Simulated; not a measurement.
# BN: the cost of one run

Computed with an electronic-structure code (DFT PBE, scalar-relativistic, plane waves, PAW, unless a step's input says otherwise).

## 1. The system as given

Symmetry: P6_422, No. 181, hexagonal system. Conventional cell: a = 2.369 Å, b = 2.369 Å, c = 5.325 Å, α = 90.00°, β = 90.00°, γ = 120.00°. Around B (site symmetry 222) lie 4 N at 1.48 Å. N (site symmetry 222) has 4 B at 1.48 Å as nearest neighbours.

Structure file:

```xyz
6
Lattice="2.3688 0.0000 0.0000 -1.1844 2.0515 0.0000 0.0000 0.0000 5.3247" Properties=species:S:1:pos:R:3 pbc="T T T"
B    -0.5922    1.0257    1.7749
B     1.1844    0.0000    0.0000
B     0.5922    1.0257    3.5498
N     0.5922    1.0257    0.8875
N    -0.5922    1.0257    4.4373
N     1.1844    0.0000    2.6624
```

A structure generator made this guess: 4-connected net, two elements alternating (P6_422, No. 181). Lengths come from tabulated atomic sizes and are only a guess.

## 2. The guess as it stands, on a coarse mesh

input.yaml reads:

```yaml
crystal:
  lattice:
    - [2.36881488, 0.0, 0.0]
    - [-1.18440744, 2.05145386, 0.0]
    - [0.0, 0.0, 5.32473894]
  atoms:
    - { symbol: B, position: [0.0, 0.5, 0.33333333] }
    - { symbol: B, position: [0.5, 0.0, 0.0] }
    - { symbol: B, position: [0.5, 0.5, 0.66666667] }
    - { symbol: "N", position: [0.5, 0.5, 0.16666667] }
    - { symbol: "N", position: [0.0, 0.5, 0.83333333] }
    - { symbol: "N", position: [0.5, 0.0, 0.5] }
basis:
  ecutwfc: 420
kpoints:
  mp_grid: { grid: [12, 12, 4] }
hamiltonian:
  xc: pbe
scf:
  occupations: { method: gaussian, width: 0.1 }
  lower_state_search: "off"
output:
  forces: true
  stress: true
  eigenvalues: true
```

On the command line:

```bash
> dft run input.yaml --threads 1 --pin off --max-ram 2048MiB --backend cpu --events-out ev --progress --plain --runs-dir out
```

What time and memory should one allow on 1 thread of AMD EPYC 7R43 (Zen 3), shared host?

About 3.3 s, with a peak of 0.35 GiB.
